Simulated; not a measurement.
An input:

```yaml
crystal:
  lattice:
    - [14.0, 0.0, 0.0]
    - [0.0, 14.4, 0.0]
    - [0.0, 0.0, 14.8]
  atoms:
    - { symbol: Os, position: [0.5, 0.5, 0.5], spin: 6.0 }
  symmetry: { detect: false, time_reversal: true }
hamiltonian:
  xc: lda
  pseudopotentials:
    kind: paw
    paw:
      Os: "pseudopotentials/Os.paw"
basis:
  ecutwfc: 420
  fft_grid_basis: typed
kpoints:
  mp_grid: { grid: [1, 1, 1], shift: [0, 0, 0] }
magnetization:
  spin_polarized: true
scf:
  occupations: { method: fermi_dirac, width: 0.01 }
```

and its output:

```
Warning: the record states the generating functional pbe (its physics header spells it `PBE`), which answers neither for hamiltonian.xc's functional nor for the lda family's — results may be inconsistent (PPs are generated against a specific XC)
Warning: where an SCF of this run starts from atoms to list the orders of its open shells, Os (site 0, from 0) starts with 4.00 μB on its 5d shell, in the place of the 6.00 μB that the deck gives it: its open shells can hold no more by Hund's first rule. To start from spheres of the given moment, type scf.initial_density.shell_occupations: []
Engine: dft, aarch64-unknown-linux-gnu
Pseudopotentials: kind: paw
Pseudopotential: Os, paw, valence charge 16, recommended cutoff 420 eV (normal) 
Functional definition: SPW92
  exchange = slater_x
  correlation = pw_c
Crystal: 1 atoms, lattice volume = 2983.680 Å³
Basis set: ecut = 420 eV, 58327 PW (Γ)
Bands: 15, of which v1, the nominal top of the filled ones, is band 8 counted from 1 (7 counted from 0)
Symmetry: 1 space group operations
k-points: 1
Non-local potential: Os, projectors of the file, l = 0: 3, l = 1: 2, l = 2: 2, l = 3: 1
PAW form: soft (Blöchl's): semilocal exchange-correlation on the pseudo side does not see the compensation charge
PAW frozen core: Os, regenerated for the run's functional, and the local potential with it (the file was generated under x = pbe(κ = 0.804, μ = 0.2195149727645171), c = pbe(β = 0.06672455060314922))
PAW one-centre angular grid: Os, 590 points (default); XC on 64 Gauss nodes
Initial density: superposition of atomic densities (neutral atoms: chi_scale 0, normalization atom)
Starting moments: Σ|m| = 6 μB on 1 of 1 site
Initial wavefunctions: pseudopotential atomic-orbital guess
Functional: x = slater, c = lda
iter 1 solved again at ethr=8.46e-5 eV; its pass at ethr=3.10e-3 eV (dr2=1.35e-2 eV) is discarded
SCF iter   1: F=—  HF=-11108.148411 eV  |F-HF|=—  |Δ(HF+E_count)|=         —  Δρ=6.32e-4 (↑6.32e-4 ↓4.11e-4)  dr2=1.42e-2  dr2_m=5.69e-3  M=4.000 μB ∫|m|=4.022 μB  β_m=0.30  ethr=8.46e-5  ⟨swp⟩=3.5  Hψ=262  notcnv=0
Mixer restart at iter 1: flushing history
spin=Collinear: Resta preconditioning applied to the charge; magnetization (m = ρ↑ − ρ↓) channel mixes plain (no charge-response kernel on spin).
SCF iter   2: F=—  HF=-11108.183990 eV  |F-HF|=—  |Δ(HF+E_count)|=         —  Δρ=3.65e-3 (↑3.63e-4 ↓3.65e-3)  dr2=9.72e-2  dr2_m=9.32e-2  M=4.000 μB ∫|m|=4.025 μB  β_m=0.30  ethr=8.46e-5  ⟨swp⟩=2.5  Hψ=51  notcnv=0
Mixer restart at iter 2: flushing history
SCF iter   3: F=—  HF=-11108.198690 eV  |F-HF|=—  |Δ(HF+E_count)|=         —  Δρ=2.57e-3 (↑2.46e-4 ↓2.57e-3)  dr2=4.61e-2  dr2_m=4.84e-2  M=4.000 μB ∫|m|=4.026 μB  β_m=1.00  ethr=8.46e-5  ⟨swp⟩=3.0  Hψ=47  notcnv=0
SCF iter   4: F=—  HF=-11108.193191 eV  |F-HF|=—  |Δ(HF+E_count)|=   5.50e-3  Δρ=1.51e-4 (↑1.51e-4 ↓4.97e-5)  dr2=3.34e-4  dr2_m=2.07e-4  M=4.000 μB ∫|m|=4.028 μB  β_m=0.30  ethr=3.13e-4  ⟨swp⟩=2.5  Hψ=52  notcnv=0
SCF iter   5: F=—  HF=-11108.193213 eV  |F-HF|=—  |Δ(HF+E_count)|=   2.22e-5  Δρ=1.02e-4 (↑1.02e-4 ↓3.59e-5)  dr2=6.16e-5  dr2_m=1.12e-4  M=4.000 μB ∫|m|=4.028 μB  β_m=0.47  ethr=2.09e-6  ⟨swp⟩=4.0  Hψ=67  notcnv=0  defer=1
SCF iter   6: F=—  HF=-11108.193255 eV  |F-HF|=—  |Δ(HF+E_count)|=   4.25e-5  Δρ=3.31e-5 (↑3.31e-5 ↓1.27e-5)  dr2=3.75e-6  dr2_m=1.31e-5  M=4.000 μB ∫|m|=4.028 μB  β_m=0.59  ethr=3.85e-7  ⟨swp⟩=2.5  Hψ=43  notcnv=0  defer=1
SCF iter   7: F=—  HF=-11108.193264 eV  |F-HF|=—  |Δ(HF+E_count)|=   8.86e-6  Δρ=1.40e-6 (↑6.96e-7 ↓1.40e-6)  dr2=4.70e-8  dr2_m=1.33e-8  M=4.000 μB ∫|m|=4.028 μB  β_m=0.57  ethr=2.34e-8  ⟨swp⟩=2.0  Hψ=43  notcnv=0  defer=1
iter 8 did not close the SCF: its close was put off for the exchange–correlation potential of the local minority spin (scf_convergence_deferred on its scf_iter line)
SCF iter   8: F=-11108.193264 eV  HF=-11108.193264 eV  |F-HF|=7.59e-9  |Δ(HF+E_count)|=   2.76e-8  Δρ=1.80e-6 (↑3.39e-7 ↓1.80e-6)  dr2=4.31e-8  dr2_m=2.32e-8  M=4.000 μB ∫|m|=4.028 μB  β_m=0.65  ethr=2.94e-10  ⟨swp⟩=1.0  Hψ=79  notcnv=0
iter 9 met the thresholds in force, and the SCF goes on: an eigenvalue changes by 6.46 meV, over its tolerance of 1.00 meV (output.eigenvalues, Limitations)
SCF iter   9: F=-11108.193264 eV  HF=-11108.193264 eV  |F-HF|=6.55e-9  |Δ(HF+E_count)|=   7.73e-8  Δρ=1.29e-6 (↑1.03e-7 ↓1.29e-6)  dr2=2.26e-8  dr2_m=1.17e-8  M=4.000 μB ∫|m|=4.028 μB  β_m=0.82  ethr=2.69e-10  ⟨swp⟩=1.0  Hψ=69  notcnv=0
iter 10 met the thresholds in force, and the SCF goes on: an eigenvalue changes by 1.16 meV, over its tolerance of 1.00 meV (output.eigenvalues, Limitations)
SCF iter  10: F=-11108.193264 eV  HF=-11108.193264 eV  |F-HF|=3.32e-9  |Δ(HF+E_count)|=  3.22e-10  Δρ=8.62e-7 (↑1.81e-8 ↓8.62e-7)  dr2=1.03e-8  dr2_m=5.19e-9  M=4.000 μB ∫|m|=4.028 μB  β_m=1.00  ethr=1.41e-10  ⟨swp⟩=1.0  Hψ=68  notcnv=0
Mixer restart at iter 10: flushing history
SCF iter  11: F=-11108.193264 eV  HF=-11108.193264 eV  |F-HF|=3.46e-10  |Δ(HF+E_count)|=  1.66e-10  Δρ=3.17e-7 (↑1.23e-8 ↓3.17e-7)  dr2=1.26e-9  dr2_m=7.29e-10  M=4.000 μB ∫|m|=4.028 μB  ethr=6.44e-11  ⟨swp⟩=1.0  Hψ=68  notcnv=0
SCF 1 converged in 11 iterations: F = -11108.193264 eV  dr2 = 1.26e-9
iteration 11: the least curvature of the free energy that was read at this close is 0.001 (0.113 in the run's own bands): near zero (its residual is 0.006), and the free energy falls along no way that was tried (none was if the reading's last walks met no value under 0.05)
smearing (spin ↓): bands 5 to 6 share 1.000 electrons (bands counted from 0; each is filled to between 0.5000 and 0.5000 of a full level; at each k-point the levels lie within 1.4e-6 eV, against a smearing width of 0.0100 eV). The entropy term TS of this state is 0.0139 eV
SCF converged after 11 iterations
an eigenvalue changed by more than its tolerance at an iteration that met the thresholds in force, so the SCF went on 2 times, its first undamped step at iteration 10: the last check found none over its tolerance
Magnetization: 4.0000 μB (10.0000 up, 6.0000 down)
Absolute magnetization: 4.0283 μB (∫|ρ↑−ρ↓|, with the PAW one-centre terms)
Spin contamination: 0.0080 ħ² per cell (⟨S²⟩ above its minimum at these occupations)
Per-site moments (μB) at R_I (Å): [(4.00001499691181, 5.775)]
Free energy (F): -11108.193264 eV
Harris-Foulkes:  -11108.193264 eV  (|F-HF|=3.46e-10)
Internal energy: -11108.179401 eV  (E = F + TS)
E sigma→0 (E₀):  -11108.186333 eV
Entropy (-TS):   -0.013863 eV (-13.863 meV/atom)
Fermi energy:    -5.119477 eV
--- Per-component energies (eV) ---
  E_band       = -539.358981
  E_kinetic    = 553.158476
  E_local      = -3993.765884  (includes V_loc(G=0)·N_el)
  E_nonlocal   = 8.192575
  E_hartree    = 1690.113176
  E_xc         = -255.620638
  E_vxc        = -271.788258  (∫ρ·V_xc dr)
  E_paw        = -8747.646118  (= ΣΔE_a)
  E_vpaw       = -215.382116  (= ΣTr[D̂ρ^β])
  E_aug_tail   = -0.000079  (compensation charges beyond the density's cutoff)
  E_ewald      = -362.973644
  E_core_change = 0.362734  (= ΣΔE_core)
  E_smearing   = -0.013863  (= −TS)
  E_closure    = 0.000000  (closes the sum)
  Σ components = -11108.193264   (vs F -11108.193264, Δ=0.00e0)
--- Band table (eV) ---
  k-point 0 ↑: bands = ["-92.1284", "-51.5952", "-51.5952", "-51.5952", "-7.2794", "-7.2794", "-7.2794", "-6.9822", "-6.9822", "-6.7067", "-1.4307", "-1.4302", "-1.4297", "-0.0161", "0.6937"]
  k-point 0 ↓: bands = ["-90.5132", "-49.5927", "-49.5927", "-49.5927", "-5.5249", "-5.1195", "-5.1195", "-4.9528", "-4.9528", "-4.9528", "-1.0011", "-1.0001", "-0.9989", "0.0131", "0.7000"]
```

Launched by

```sh
dft run input.yaml --threads 4 --pin off --max-ram 8192MiB --backend cpu --events-out ev --progress --plain --runs-dir out
```

On 4 threads of Arm Neoverse N1 (shared host) this took about 45 s of wall time and 170 s of CPU time, with 1.4 GiB at the peak.
